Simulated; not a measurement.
**Equation of state of titanium, hcp**

Computed with an electronic-structure code, DFT, PBE, plane waves (420 eV) with PAW, scalar-relativistic.

The cell is scaled uniformly from the relaxed one, with fractional coordinates and shape fixed. Energies are extrapolated to zero smearing, pressures are those at the given smearing. Magnetic state: non-magnetic.

| V (Å³/atom) | E − E₀ (meV/atom) | P (GPa) |
| --- | --- | --- |
| 15.309 | 105.0 | 17.85 |
| 16.005 | 43.5 | 10.77 |
| 16.701 | 10.0 | 4.88 |
| 17.397 | 0.0 | -0.02 |
| 18.093 | 9.4 | -4.10 |
| 18.789 | 35.0 | -7.49 |
| 19.485 | 74.0 | -10.31 |

Fit a third-order Birch-Murnaghan equation.

V₀ = 17.39 Å³/atom, B₀ = 112 GPa, B₀′ = 3.6.

Time and hardware: 7 timed runs behind this (PBE equation of state; inputs of 2 atoms) needed 5 to 6.8 s of wall time each (median 6.2 s), on 4 threads (processor not recorded). The program was a development build.
